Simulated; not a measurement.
CeMg (CsCl-type structure)

Level of theory: DFT, PBE+U (U_eff = 5 eV on Ce 4f), scalar-relativistic, collinear spin; plane waves to 420 eV with PAW datasets, Γ-centred 8×8×8 mesh, 0.05 eV Gaussian smearing; PAW files: the program's generated set soft_2.

```cif
data_structure
_symmetry_space_group_name_H-M 'P 1'
_symmetry_Int_Tables_number 1
_cell_length_a 3.9362
_cell_length_b 3.9362
_cell_length_c 3.9362
_cell_angle_alpha 90.000
_cell_angle_beta 90.000
_cell_angle_gamma 90.000
_cell_volume 60.98
loop_
_atom_site_label
_atom_site_type_symbol
_atom_site_fract_x
_atom_site_fract_y
_atom_site_fract_z
_atom_site_occupancy
Ce1 Ce 0.00000 0.00000 0.00000 1
Mg1 Mg 0.50000 0.50000 0.50000 1
```

The start was a prototype's sites filled with these elements; the Crystallography Open Database holds the compound in this structure.

Magnetic state: ferromagnetic, site spin moments Ce 1.05 μB.

Question: Which orbitals carry the states at the Fermi level, and how many states are there?

Answer: Within 0.1 eV of it: Ce 5d 97 % (shares among the projected shells). The density of states at the Fermi level is about 2.1 states/eV per cell, averaged over 0.3 eV.

Density of states (tetrahedra, averaged over 0.4 eV; states/eV per cell of 2 atoms; energy in eV from the Fermi level; projections on Löwdin-orthogonalised atomic orbitals, summed over sites):

```csv
E,total,Ce 4f up,Ce 4f down,Ce 5d up,Ce 5d down,Mg 3s
-4.85,0.0,0.0,0.0,0.0,0.0,0.0
-4.45,0.2,0.0,0.0,0.0,0.0,0.1
-4.05,0.3,0.0,0.0,0.0,0.0,0.1
-3.65,0.4,0.0,0.0,0.0,0.0,0.2
-3.25,0.7,0.1,0.0,0.0,0.0,0.2
-2.85,3.5,2.2,0.0,0.3,0.1,0.5
-2.45,1.9,0.1,0.0,0.4,0.5,0.7
-2.05,0.5,0.0,0.0,0.1,0.2,0.1
-1.65,0.4,0.0,0.0,0.1,0.1,0.1
-1.25,1.1,0.0,0.0,0.4,0.3,0.1
-0.85,2.4,0.0,0.0,0.9,0.8,0.1
-0.45,2.3,0.0,0.0,0.9,1.0,0.1
-0.05,2.0,0.0,0.0,0.9,0.8,0.0
0.35,1.6,0.0,0.0,0.5,0.7,0.0
0.75,1.6,0.0,0.0,0.8,0.4,0.0
1.15,2.4,0.1,0.1,0.9,1.0,0.0
1.55,2.4,0.2,0.1,1.1,0.6,0.1
1.95,3.5,0.5,0.2,1.1,1.1,0.1
2.35,6.2,3.9,0.3,0.5,1.0,0.1
2.75,13.2,9.2,2.2,0.7,0.5,0.1
3.15,14.0,0.9,11.5,0.6,0.5,0.0
3.55,2.2,0.0,0.9,0.3,0.6,0.1
3.95,2.2,0.0,1.7,0.0,0.2,0.1
4.35,0.3,0.0,0.0,0.0,0.0,0.1
4.75,1.2,0.0,0.2,0.2,0.1,0.2
5.15,2.8,0.0,0.1,0.6,0.6,0.3
5.55,1.6,0.0,0.0,0.3,0.3,0.2
5.95,1.8,0.0,0.0,0.2,0.2,0.4
```

With a Hubbard U or exact exchange the result depends on the state in which the open shell ends, and a lower one can't be excluded. Spin–orbit coupling, which matters for such heavy elements, is left out. Site moments are of spin, integrated over atomic spheres. A U this large suits insulating oxides and halides; in metallic or weakly ionic compounds it tends to overlocalise the f shell and to swell the cell, often by several per cent. Moments, order and f weight that it makes in a metal aren't predictions.

The state of the open shells isn't shown to be the lowest, and forces and pressures are less sure for it.

Timing: the run behind this (2 atoms in its input, 2 SCF iterations) took 18 s on 2 threads of Arm Neoverse V1, with a peak memory of 0.51 GiB. Command: `dft run input.yaml --threads 2 --pin off --max-ram 2662MiB --backend cpu --events-out ev --progress --plain --runs-dir out`. The host was shared, and the program was a development build.
